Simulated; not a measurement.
Method: DFT PBE, scalar-relativistic, plane waves, PAW. Plane waves to 420 eV, a 12×12×2 mesh through Γ for the 14-atom cell and 0.10 eV Gaussian smearing; no spin polarisation.

Energies over the elements count from the elements' standard structures at the same level, with no fitted energy shifts.

Q: Propose a candidate for a trigonal metal with formula Ga2As5, with a formation energy near −0.09 eV/atom and about 24 Å³ per atom, in a cell of 14 atoms. Its symmetry should be P3m1 (No. 156).

A: Ga2As5, space group P3m1 (No. 156). Ga on its first site is surrounded by 4 As at 2.43–2.52 Å; Ga on its second site has 4 As at 2.49–2.52 Å; Ga on its third site is surrounded by 4 As at 2.43–2.55 Å; As on its first site has 3 As at 2.60 Å and 3 As at 3.17 Å; 10 more sites not described.

```
Ga As
1.0
     3.93098    0.00000    0.00000
    -1.96549    3.40433    0.00000
     0.00000    0.00000   25.14423
Ga As
4 10
Direct
  0.00000 0.00000 0.88069
  0.33333 0.66667 0.74576
  0.33333 0.66667 0.14990
  0.66667 0.33333 0.01525
  0.66667 0.33333 0.54671
  0.33333 0.66667 0.59750
  0.33333 0.66667 0.84585
  0.66667 0.33333 0.70508
  0.00000 0.00000 0.98084
  0.66667 0.33333 0.11557
  0.33333 0.66667 0.25119
  0.00000 0.00000 0.29857
  0.33333 0.66667 0.40828
  0.00000 0.00000 0.45882
```

| Item | Value |
| --- | --- |
| Volume per atom | 24.0 Å³ |
| Density | 5.1 g/cm³ |
| Formation energy | −0.09 eV/atom |
| Gap on the 12×12×2 mesh of the 14-atom cell | 0 eV (a metal) |

The structure comes from a proposed guess, relaxed at this level; another structure or a mixture of phases may lie lower. The answer needn't be unique; the calculation gave this one.

Weakly bound directions are ill-defined at this level, which has no dispersion term. The reference form of As is held partly by dispersion forces, which this level lacks. Symmetry constrained the relaxation, so the result can be a saddle point.

Run times: of two of the runs behind this (PBE cell relaxation; inputs of 14 atoms), the shorter needed 2.6 min of wall time and the longer 20 min, on one thread of AMD EPYC 7R43 (Zen 3). Launch command: `dft run input.yaml --threads 1 --pin off --max-ram 2560MiB --backend cpu --events-out ev --progress --plain --runs-dir out`. The hosts were shared with other jobs. The program was a development build.
